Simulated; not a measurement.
Method: PBE+U (U_eff = 6 eV on X's open shell), scalar-relativistic; collinear spin; PAW, 420 eV, 8×8×8 k-mesh, Gaussian smearing of 0.05 eV. The datasets are the program's generated set soft_2.

A crystal of composition XPd3, relaxed at this level of theory, gives this pattern between 10° and 80°.

Cu Kα1 powder pattern (kinematic, no thermal factors).
2θ (°) (relative intensity): 21.37 (2), 30.40 (2), 37.46 (100), 43.53 (49), 48.99 (1), 54.02 (1), 63.26 (31), 75.89 (36), 79.92 (10)

Problem. Which lattice and cell does the pattern come from?

Solution. Cubic, space group Pm-3m (No. 221), a = 4.155 Å, b = 4.155 Å, c = 4.155 Å, α = 90.00°, β = 90.00°, γ = 90.00°. The line positions fix the lattice at most, not the space group, and lines under 1 % of the strongest aren't listed; this is the group of the computed cell.

The calculation on XPd3, where X is one element, gave:

- Band gap: zero (metallic)
- Density of states at the Fermi level: about 0.3 states/(eV·atom)
- Magnetic state: ferromagnetic
- Site spin moments: X 7.02 μB
- Spin moment of the cell: 7.01 μB
- Bader charges: X 1.52; Pd -0.51 e
- f electrons (orthogonalised atomic orbitals): X 7.05
- Bulk modulus (Birch–Murnaghan): 122 GPa
- Pressure derivative B0′: 5.0

Sites: X on 1a, Pd on 3c.

Problem. Which element is X?
A. Dy
B. Gd
C. Sm
D. Tb

Solution. B. X is Gd, so the compound is GdPd3.

The start was a prototype's sites filled with these elements; the Crystallography Open Database holds the compound in this structure.

For elements this heavy, spin–orbit coupling would shift levels and gaps; it isn't included here. The run wasn't fully tested for a lower electronic state. Site moments are of spin, integrated over atomic spheres. The relaxed cell is 6 % larger in volume than the cell of this structure in the Crystallography Open Database (16.98 Å³/atom, 1984).

Cost: 8 of the runs behind this (inputs of 4 atoms) took 2.3 to 7.7 s of wall time each (median 2.4 s), on 4 threads of AMD EPYC 9R45 (Zen 5). Launch command: `dft run input.yaml --threads 4 --pin off --max-ram 7168MiB --backend cpu --events-out ev --progress --plain --runs-dir out`. The hosts were shared, and the program was a development build.
